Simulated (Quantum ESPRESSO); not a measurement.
# black arsenene, 1 layer, stepped through strain along the first axis, part 2 of 6

Aim: how the results for black arsenene, 1 layer change with strain along the first axis.

Quantum ESPRESSO 7.5; plane-wave DFT, PBE, GBRV ultrasoft pseudopotentials.

So far. Step 2 (Variable-cell relaxation of the reference):  The last row is no step: it is a fresh SCF in the final cell with a new plane-wave basis, -0 meV from the row before.

## 3. Relaxation with pw.x, -4 %

Input file m0.relax.in:

```
&control
  prefix = 'm0.relax'
  outdir = './out'
  pseudo_dir = './pseudo'
  nstep = 40
  forc_conv_thr = 0.0003
  calculation = 'relax'
  tstress = .true.
/
&system
  ibrav = 0
  nat = 4
  ntyp = 1
  ecutwfc = 50
  ecutrho = 250
  occupations = 'smearing'
  smearing = 'fd'
  degauss = 0.002
/
&electrons
  conv_thr = 1e-09
  mixing_beta = 0.4
  electron_maxstep = 120
  mixing_mode = 'plain'
/
&ions
/
ATOMIC_SPECIES
  As  74.9216  as_pbe_v1.uspp.F.UPF
CELL_PARAMETERS angstrom
  4.56564548928000 0.00000000000000 0.00000000000000
  0.00000000000000 3.69213116100000 0.00000000000000
  0.00000000000000 0.00000000000000 17.48000000000000
ATOMIC_POSITIONS crystal
  As  0.070991666800 0.000000000000 0.431291237100
  As  0.429148043300 0.500000000000 0.431282668500
  As  0.570851956700 0.500000000000 0.568717331500
  As  0.929008333200 0.000000000000 0.568708762900
K_POINTS automatic
  8 8 1 0 0 0
```

Command:

```bash
OMP_NUM_THREADS=1 mpirun -n 4 pw.x -nk 4 -in m0.relax.in > m0.relax.out
```

Output:

```text
[banner, memory and clock lines left out]
Program PWSCF v.7.5 starts
[citation notice left out]

[...]
Message from routine setup:
[...]
bravais-lattice index     =            0
     lattice parameter (alat)  =       8.6278  a.u.
     unit-cell volume          =    1988.4622 (a.u.)^3
     number of atoms/cell      =            4
     number of atomic types    =            1
     number of electrons       =        20.00
     number of Kohn-Sham states=           14
     kinetic-energy cutoff     =      50.0000  Ry
     charge density cutoff     =     250.0000  Ry
     scf convergence threshold =      1.0E-09
     mixing beta               =       0.4000
     number of iterations used =            8  plain     mixing
     energy convergence thresh.=      1.0E-04
     force convergence thresh. =      3.0E-04
     Exchange-correlation= SLA  PW   PBE  PBE
                           (   1   4   3   4   0   0   0)
     nstep                     =           40

[...]
PseudoPot. # 1 for As read from file:
     ./pseudo/as_pbe_v1.uspp.F.UPF
     Pseudo is Ultrasoft + core correction, Zval =  5.0
     Generated by new atomic code, or converted to UPF format
     Using radial grid of  875 points,  6 beta functions with:
                l(1) =   0
                l(2) =   0
                l(3) =   1
                l(4) =   1
                l(5) =   2
                l(6) =   2
     Q(r) pseudized with  8 coefficients,  rinner =    1.300   1.300   1.300
                                                       1.300   1.300

     atomic species   valence    mass     pseudopotential
     As                5.00    74.92160     As( 1.00)

      4 Sym. Ops., with inversion, found

[...]
number of k points=    25  Fermi-Dirac smearing, width (Ry)=  0.0020
[...]
Dense  grid:   132755 G-vectors     FFT dimensions: (  45,  36, 180)

     Smooth grid:    94921 G-vectors     FFT dimensions: (  40,  32, 150)

     Initial potential from superposition of free atoms

     starting charge      19.9990, renormalised to      20.0000

     negative rho (up, down):  1.296E-04 0.000E+00
     Starting wfcs are   16 randomized atomic wfcs

     per-process dynamical memory:    94.9 Mb

     Self-consistent Calculation

     iteration #  1     ecut=    50.00 Ry     beta= 0.40
     Davidson diagonalization with overlap
     ethr =  1.00E-02,  avg # of iterations =  2.2

     Threshold (ethr) on eigenvalues was too large:
     Diagonalizing with lowered threshold

     Davidson diagonalization with overlap
     ethr =  2.13E-04,  avg # of iterations =  2.8

     negative rho (up, down):  2.420E-05 0.000E+00

     total energy              =    -161.07205154 Ry
     estimated scf accuracy    <       0.04230336 Ry

     iteration #  2     ecut=    50.00 Ry     beta= 0.40
[...]
negative rho (up, down):  6.439E-05 0.000E+00

[...]
total energy              =    -161.07094543 Ry
     estimated scf accuracy    <       0.01264022 Ry

     iteration #  3     ecut=    50.00 Ry     beta= 0.40
[...]
negative rho (up, down):  9.251E-05 0.000E+00

[...]
total energy              =    -161.07197138 Ry
     estimated scf accuracy    <       0.00028757 Ry

     iteration #  4     ecut=    50.00 Ry     beta= 0.40
[...]
negative rho (up, down):  1.137E-04 0.000E+00

[...]
total energy              =    -161.07225569 Ry
     estimated scf accuracy    <       0.00006833 Ry

     iteration #  5     ecut=    50.00 Ry     beta= 0.40
[...]
negative rho (up, down):  1.250E-04 0.000E+00

[...]
total energy              =    -161.07224869 Ry
     estimated scf accuracy    <       0.00004568 Ry

     iteration #  6     ecut=    50.00 Ry     beta= 0.40
[...]
negative rho (up, down):  1.341E-04 0.000E+00

[...]
total energy              =    -161.07225827 Ry
     estimated scf accuracy    <       0.00000314 Ry

     iteration #  7     ecut=    50.00 Ry     beta= 0.40
[...]
negative rho (up, down):  1.399E-04 0.000E+00

[...]
total energy              =    -161.07226017 Ry
     estimated scf accuracy    <       0.00000291 Ry

     iteration #  8     ecut=    50.00 Ry     beta= 0.40
[...]
negative rho (up, down):  1.431E-04 0.000E+00

[...]
total energy              =    -161.07226111 Ry
     estimated scf accuracy    <       0.00000022 Ry

     iteration #  9     ecut=    50.00 Ry     beta= 0.40
[...]
negative rho (up, down):  1.450E-04 0.000E+00

[...]
total energy              =    -161.07226119 Ry
     estimated scf accuracy    <       0.00000011 Ry

     iteration # 10     ecut=    50.00 Ry     beta= 0.40
[...]
negative rho (up, down):  1.463E-04 0.000E+00

[...]
total energy              =    -161.07226120 Ry
     estimated scf accuracy    <       0.00000002 Ry

     iteration # 11     ecut=    50.00 Ry     beta= 0.40
[...]
negative rho (up, down):  1.482E-04 0.000E+00

[...]
End of self-consistent calculation

          k = 0.0000 0.0000 0.0000 ( 11903 PWs)   bands (ev):

   -15.3899 -13.2774 -10.1838  -7.0929  -5.9244  -4.9022  -4.2117  -2.7712
    -2.6470  -1.0997  -0.5131   0.6832   1.2905   2.3098

          k = 0.0000 0.1546 0.0000 ( 11861 PWs)   bands (ev):

   -15.2400 -13.1190 -10.3953  -7.4055  -5.7923  -4.7648  -4.6489  -3.0766
    -2.6860  -1.2439  -0.3680   1.4924   1.7019   1.9486

[...]
the Fermi energy is    -0.7149 ev

!    total energy              =    -161.07226122 Ry
     estimated scf accuracy    <          6.3E-10 Ry
     smearing contrib. (-TS)   =      -0.00000067 Ry
     internal energy E=F+TS    =    -161.07226054 Ry

     The total energy is F=E-TS. E is the sum of the following terms:
     one-electron contribution =    -236.14090537 Ry
     hartree contribution      =     122.62790291 Ry
     xc contribution           =    -126.10537630 Ry
     ewald contribution        =      78.54611821 Ry

     convergence has been achieved in  11 iterations

     negative rho (up, down):  1.482E-04 0.000E+00

     Forces acting on atoms (cartesian axes, Ry/au):

     atom    1 type  1   force =    -0.02067130   -0.00000000   -0.00309371
     atom    2 type  1   force =     0.02058374   -0.00000000   -0.00298581
     atom    3 type  1   force =    -0.02058374   -0.00000000    0.00298581
     atom    4 type  1   force =     0.02067130   -0.00000000    0.00309371

     Total force =     0.041701     Total SCF correction =     0.000057

     Computing stress (Cartesian axis) and pressure

     negative rho (up, down):  1.482E-04 0.000E+00
          total   stress  (Ry/bohr**3)                   (kbar)     P=        8.29
   0.00009274   0.00000000   0.00000020           13.64        0.00        0.03
   0.00000000   0.00006323   0.00000000            0.00        9.30        0.00
   0.00000020   0.00000000   0.00001318            0.03        0.00        1.94

     BFGS Geometry Optimization
     Energy error            =      1.7E-03 Ry
     Gradient error          =      2.1E-02 Ry/Bohr

     number of scf cycles    =   1
     number of bfgs steps    =   0

     energy             new  =    -161.0722612186 Ry

     new trust radius        =       0.0209015253 bohr
     new conv_thr            =       0.0000000010 Ry

ATOMIC_POSITIONS (crystal)
As               0.0685957773       -0.0000000000        0.4311975804
As               0.4315337840        0.5000000000        0.4311922781
As               0.5684662160        0.5000000000        0.5688077219
As               0.9314042227       -0.0000000000        0.5688024196

[...]
NEW-OLD atomic charge density approx. for the potential

     negative rho (up, down):  1.484E-04 0.000E+00

     per-process dynamical memory:   102.0 Mb

[...]
!    total energy              =    -161.07369184 Ry
[...]
Total force =     0.027064     Total SCF correction =     0.000016
[...]
number of bfgs steps    =   1
[...]
energy             new  =    -161.0736918425 Ry
[...]
new trust radius        =       0.0229916778 bohr
[...]
!    total energy              =    -161.07458062 Ry
[...]
Total force =     0.011976     Total SCF correction =     0.000007
[...]
number of bfgs steps    =   2
[...]
energy             new  =    -161.0745806158 Ry
[...]
new trust radius        =       0.0181724704 bohr
[...]
!    total energy              =    -161.07480735 Ry
[...]
Total force =     0.002083     Total SCF correction =     0.000007
[...]
number of bfgs steps    =   3
[...]
energy             new  =    -161.0748073480 Ry
[...]
new trust radius        =       0.0015554956 bohr
[...]
!    total energy              =    -161.07481157 Ry
[...]
Total force =     0.001435     Total SCF correction =     0.000002
[...]
number of bfgs steps    =   4
[...]
energy             new  =    -161.0748115654 Ry
[...]
new trust radius        =       0.0017110451 bohr
[...]
Self-consistent Calculation

     iteration #  1     ecut=    50.00 Ry     beta= 0.40
     Davidson diagonalization with overlap
     ethr =  1.00E-06,  avg # of iterations =  2.0

     Threshold (ethr) on eigenvalues was too large:
     Diagonalizing with lowered threshold

     Davidson diagonalization with overlap
     ethr =  1.00E-09,  avg # of iterations =  7.0

     negative rho (up, down):  1.508E-04 0.000E+00

     total energy              =    -161.07481456 Ry
     estimated scf accuracy    <       0.00000014 Ry

[...]
iteration #  6     ecut=    50.00 Ry     beta= 0.40
[...]
negative rho (up, down):  1.509E-04 0.000E+00

[...]
End of self-consistent calculation

          k = 0.0000 0.0000 0.0000 ( 11903 PWs)   bands (ev):

   -15.2114 -13.0469 -10.2137  -7.1837  -5.8016  -4.9639  -3.9658  -2.8693
    -2.3554  -1.1783  -0.4695   1.0053   1.5519   2.2388

          k = 0.0000 0.1546 0.0000 ( 11861 PWs)   bands (ev):

   -15.0639 -12.8912 -10.4084  -7.4575  -5.6694  -4.8227  -4.4017  -2.8008
    -2.7687  -1.3113  -0.3229   1.4217   1.9816   2.0501

[...]
the Fermi energy is    -0.6665 ev

!    total energy              =    -161.07481455 Ry
     estimated scf accuracy    <          6.4E-12 Ry
     smearing contrib. (-TS)   =      -0.00000078 Ry
     internal energy E=F+TS    =    -161.07481377 Ry

     The total energy is F=E-TS. E is the sum of the following terms:
     one-electron contribution =    -234.88360419 Ry
     hartree contribution      =     122.03389434 Ry
     xc contribution           =    -126.05165525 Ry
     ewald contribution        =      77.82655133 Ry

     convergence has been achieved in   6 iterations

     negative rho (up, down):  1.509E-04 0.000E+00

     Forces acting on atoms (cartesian axes, Ry/au):

     atom    1 type  1   force =     0.00016064    0.00000000   -0.00020080
     atom    2 type  1   force =    -0.00020493    0.00000000   -0.00020400
     atom    3 type  1   force =     0.00020493   -0.00000000    0.00020400
     atom    4 type  1   force =    -0.00016064    0.00000000    0.00020080

     Total force =     0.000547     Total SCF correction =     0.000003

     Computing stress (Cartesian axis) and pressure

     negative rho (up, down):  1.509E-04 0.000E+00
          total   stress  (Ry/bohr**3)                   (kbar)     P=        3.28
   0.00003081   0.00000000   0.00000010            4.53        0.00        0.01
   0.00000000   0.00003580   0.00000000            0.00        5.27        0.00
   0.00000010   0.00000000   0.00000027            0.01        0.00        0.04

     Energy error            =      3.0E-06 Ry
     Gradient error          =      2.0E-04 Ry/Bohr

     bfgs converged in   6 scf cycles and   5 bfgs steps
     (criteria: energy <  1.0E-04 Ry, force <  3.0E-04 Ry/Bohr)

     End of BFGS Geometry Optimization

     Final energy             =    -161.0748145502 Ry

     File ./out/m0.relax.bfgs deleted, as requested
Begin final coordinates

ATOMIC_POSITIONS (crystal)
As               0.0638645988        0.0000000000        0.4307996643
As               0.4362081030        0.5000000000        0.4308007227
As               0.5637918970        0.5000000000        0.5691992773
As               0.9361354012        0.0000000000        0.5692003357
End final coordinates

[...]
```

Elapsed: 3.8 min, on 4 MPI ranks of Arm Neoverse N1, shared host; peak memory 0.91 GiB; 15 min of CPU time.

Relaxation path:

```tsv
step	energy less that of the first step (eV)	largest force (eV/Å)
1	0.0000	0.5374
2	-0.0195	0.3491
3	-0.0316	0.1549
4	-0.0346	0.0268
5	-0.0347	0.0187
6	-0.0347	0.0074
```

The atoms that moved most (Å):

```tsv
atom	dx	dy	dz	length
As4	0.033	0.000	0.009	0.034
As1	-0.033	0.000	-0.009	0.034
As3	-0.032	0.000	0.008	0.033
As2	0.032	0.000	-0.008	0.033
```

The relaxation lowers the energy by 9 meV an atom.

Numbers from this step:

* free energy: -2191.5345 eV
* Fermi energy: -0.6665 eV

## 4. Ground state, -4 %

The self-consistent run of this member.

Input file m0.scf.in:

```
&control
  prefix = 'm0.scf'
  outdir = './out'
  pseudo_dir = './pseudo'
  calculation = 'scf'
  tprnfor = .true.
/
&system
  ibrav = 0
  nat = 4
  ntyp = 1
  ecutwfc = 40
  ecutrho = 200
  occupations = 'smearing'
  smearing = 'fd'
  degauss = 0.002
  nbnd = 14
/
&electrons
  conv_thr = 1e-09
  mixing_beta = 0.4
  electron_maxstep = 120
  mixing_mode = 'plain'
/
ATOMIC_SPECIES
  As  74.9216  as_pbe_v1.uspp.F.UPF
CELL_PARAMETERS angstrom
  4.56564548928000 0.00000000000000 0.00000000000000
  0.00000000000000 3.69213116100000 0.00000000000000
  0.00000000000000 0.00000000000000 17.48000000000000
ATOMIC_POSITIONS crystal
  As  0.063864598800 0.000000000000 0.430799664300
  As  0.436208103000 0.500000000000 0.430800722700
  As  0.563791897000 0.500000000000 0.569199277300
  As  0.936135401200 0.000000000000 0.569200335700
K_POINTS automatic
  8 8 1 0 0 0
```

Command:

```bash
OMP_NUM_THREADS=1 mpirun -n 4 pw.x -nk 4 -in m0.scf.in > m0.scf.out
```

Output:

```text
[banner, memory and clock lines left out]
Program PWSCF v.7.5 starts
[citation notice left out]

[...]
Message from routine setup:
[...]
bravais-lattice index     =            0
     lattice parameter (alat)  =       8.6278  a.u.
     unit-cell volume          =    1988.4622 (a.u.)^3
     number of atoms/cell      =            4
     number of atomic types    =            1
     number of electrons       =        20.00
     number of Kohn-Sham states=           14
     kinetic-energy cutoff     =      40.0000  Ry
     charge density cutoff     =     200.0000  Ry
     scf convergence threshold =      1.0E-09
     mixing beta               =       0.4000
     number of iterations used =            8  plain     mixing
     Exchange-correlation= SLA  PW   PBE  PBE
                           (   1   4   3   4   0   0   0)

[...]
PseudoPot. # 1 for As read from file:
     ./pseudo/as_pbe_v1.uspp.F.UPF
     Pseudo is Ultrasoft + core correction, Zval =  5.0
     Generated by new atomic code, or converted to UPF format
     Using radial grid of  875 points,  6 beta functions with:
                l(1) =   0
                l(2) =   0
                l(3) =   1
                l(4) =   1
                l(5) =   2
                l(6) =   2
     Q(r) pseudized with  8 coefficients,  rinner =    1.300   1.300   1.300
                                                       1.300   1.300

     atomic species   valence    mass     pseudopotential
     As                5.00    74.92160     As( 1.00)

      4 Sym. Ops., with inversion, found

[...]
number of k points=    25  Fermi-Dirac smearing, width (Ry)=  0.0020
[...]
Dense  grid:    94921 G-vectors     FFT dimensions: (  40,  32, 150)

     Smooth grid:    67931 G-vectors     FFT dimensions: (  36,  30, 135)

     Initial potential from superposition of free atoms

     starting charge      19.9990, renormalised to      20.0000

     negative rho (up, down):  1.509E-04 0.000E+00
     Starting wfcs are   16 randomized atomic wfcs

     per-process dynamical memory:    68.5 Mb

     Self-consistent Calculation

     iteration #  1     ecut=    40.00 Ry     beta= 0.40
     Davidson diagonalization with overlap
     ethr =  1.00E-02,  avg # of iterations =  2.2

     Threshold (ethr) on eigenvalues was too large:
     Diagonalizing with lowered threshold

     Davidson diagonalization with overlap
     ethr =  1.99E-04,  avg # of iterations =  2.5

     negative rho (up, down):  2.245E-04 0.000E+00

     total energy              =    -161.07456187 Ry
     estimated scf accuracy    <       0.04017870 Ry

     iteration #  2     ecut=    40.00 Ry     beta= 0.40
[...]
negative rho (up, down):  3.212E-04 0.000E+00

[...]
total energy              =    -161.07351404 Ry
     estimated scf accuracy    <       0.01204600 Ry

     iteration #  3     ecut=    40.00 Ry     beta= 0.40
[...]
negative rho (up, down):  3.392E-04 0.000E+00

[...]
total energy              =    -161.07430431 Ry
     estimated scf accuracy    <       0.00027634 Ry

     iteration #  4     ecut=    40.00 Ry     beta= 0.40
[...]
negative rho (up, down):  3.457E-04 0.000E+00

[...]
total energy              =    -161.07448721 Ry
     estimated scf accuracy    <       0.00005219 Ry

     iteration #  5     ecut=    40.00 Ry     beta= 0.40
[...]
negative rho (up, down):  3.488E-04 0.000E+00

[...]
total energy              =    -161.07449622 Ry
     estimated scf accuracy    <       0.00002144 Ry

     iteration #  6     ecut=    40.00 Ry     beta= 0.40
[...]
negative rho (up, down):  3.535E-04 0.000E+00

[...]
total energy              =    -161.07450008 Ry
     estimated scf accuracy    <       0.00000222 Ry

     iteration #  7     ecut=    40.00 Ry     beta= 0.40
[...]
negative rho (up, down):  3.566E-04 0.000E+00

[...]
total energy              =    -161.07450194 Ry
     estimated scf accuracy    <       0.00000157 Ry

     iteration #  8     ecut=    40.00 Ry     beta= 0.40
[...]
negative rho (up, down):  3.586E-04 0.000E+00

[...]
total energy              =    -161.07450238 Ry
     estimated scf accuracy    <       0.00000005 Ry

     iteration #  9     ecut=    40.00 Ry     beta= 0.40
[...]
negative rho (up, down):  3.597E-04 0.000E+00

[...]
total energy              =    -161.07450242 Ry
     estimated scf accuracy    <       0.00000004 Ry

     iteration # 10     ecut=    40.00 Ry     beta= 0.40
[...]
negative rho (up, down):  3.605E-04 0.000E+00

[...]
total energy              =    -161.07450241 Ry
     estimated scf accuracy    <          8.4E-09 Ry

     iteration # 11     ecut=    40.00 Ry     beta= 0.40
[...]
negative rho (up, down):  3.618E-04 0.000E+00

[...]
End of self-consistent calculation

          k = 0.0000 0.0000 0.0000 (  8485 PWs)   bands (ev):

   -15.2122 -13.0471 -10.2137  -7.1831  -5.8017  -4.9639  -3.9662  -2.8691
    -2.3556  -1.1778  -0.4693   1.0048   1.5514   2.2387

          k = 0.0000 0.1546 0.0000 (  8472 PWs)   bands (ev):

   -15.0647 -12.8914 -10.4085  -7.4570  -5.6696  -4.8227  -4.4020  -2.8009
    -2.7684  -1.3109  -0.3226   1.4216   1.9810   2.0497

[...]
the Fermi energy is    -0.6662 ev

!    total energy              =    -161.07450241 Ry
     estimated scf accuracy    <          1.3E-10 Ry
     smearing contrib. (-TS)   =      -0.00000078 Ry
     internal energy E=F+TS    =    -161.07450163 Ry

     The total energy is F=E-TS. E is the sum of the following terms:
     one-electron contribution =    -234.88012713 Ry
     hartree contribution      =     122.03339367 Ry
     xc contribution           =    -126.05431949 Ry
     ewald contribution        =      77.82655133 Ry

     convergence has been achieved in  11 iterations

     negative rho (up, down):  3.618E-04 0.000E+00

     Forces acting on atoms (cartesian axes, Ry/au):

     atom    1 type  1   force =     0.00006405    0.00000000   -0.00030561
     atom    2 type  1   force =    -0.00010671    0.00000000   -0.00030859
     atom    3 type  1   force =     0.00010671    0.00000000    0.00030859
     atom    4 type  1   force =    -0.00006405    0.00000000    0.00030561

     Total force =     0.000639     Total SCF correction =     0.000020

[...]
```

It took 40 s on 4 MPI ranks; peak memory 0.6 GiB; 2.7 min of CPU time.

Numbers from this step:

* free energy: -2191.5302 eV
* Fermi energy: -0.6662 eV
* valence top, on the run's zero: -0.8817 eV
* conduction bottom, on the run's zero: -0.4693 eV
* gap by band count: 0.4124 eV

[end of part 2 of 6]

[Logs are printed without paths, hosts, clocks, repeated set-up lines and the standing remarks that a program may print on its own settings, such as how far it seeks lower states.]

[Hosts, paths, dates, database ids (printed as entryN), source tags and the programs' standing remarks are cut or masked in the printed files.]

[Maps of the electrostatic potential energy from the unnamed code leave out the sawtooth potential of an applied field or a dipole correction, so their vacuum need not be flat; planar profiles and work functions include it.]
